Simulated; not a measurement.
# La, diamond: geometry optimisation

Level of theory: DFT, PBE, plane waves (420 eV) with PAW, scalar-relativistic.

k-point mesh 8×8×8, Fermi-Dirac smearing 0.05 eV, starting moments 1.00 ×2 μB. Cell and atoms relax.

Starting structure:

```xyz
2
Lattice="0.0000 3.6965 3.6965 3.6965 0.0000 3.6965 3.6965 3.6965 0.0000" Properties=species:S:1:pos:R:3 pbc="T T T"
La    0.9241    0.9241    0.9241
La    6.4689    6.4689    6.4689
```

Question: What cell does the relaxation end in?

Answer: Fd-3m with a = 6.679 Å; 37.24 Å³ per atom against 50.51 at the start (-26.3 %).

Question: How much energy does the relaxation gain?

Answer: 290.5 meV per atom.

Path of the relaxation (the plane waves are chosen anew near the end, which can shift the energy a little):

```
step  E − E(final) (meV/atom)  V (Å³/atom)  P (GPa)  max force (eV/Å)
   0                   290.52       50.511    -4.37             0.000
   1                   100.52       43.595    -4.04             0.000
   2                    -0.65       37.236     0.00             0.000
   3                     0.00       37.236     0.00             0.000
```

Question: Which magnetic state does it end in?

Answer: non-magnetic.

Time and hardware: a run of the PBE relaxation behind this (2 atoms in its input) took 21 s of wall time on 2 threads of Arm Neoverse V1, with a peak memory of 0.41 GiB. Command: `dft run input.yaml --threads 2 --pin off --max-ram 6144MiB --backend cpu --events-out ev --progress --plain --runs-dir out`. The host was shared, and the program was a development build.
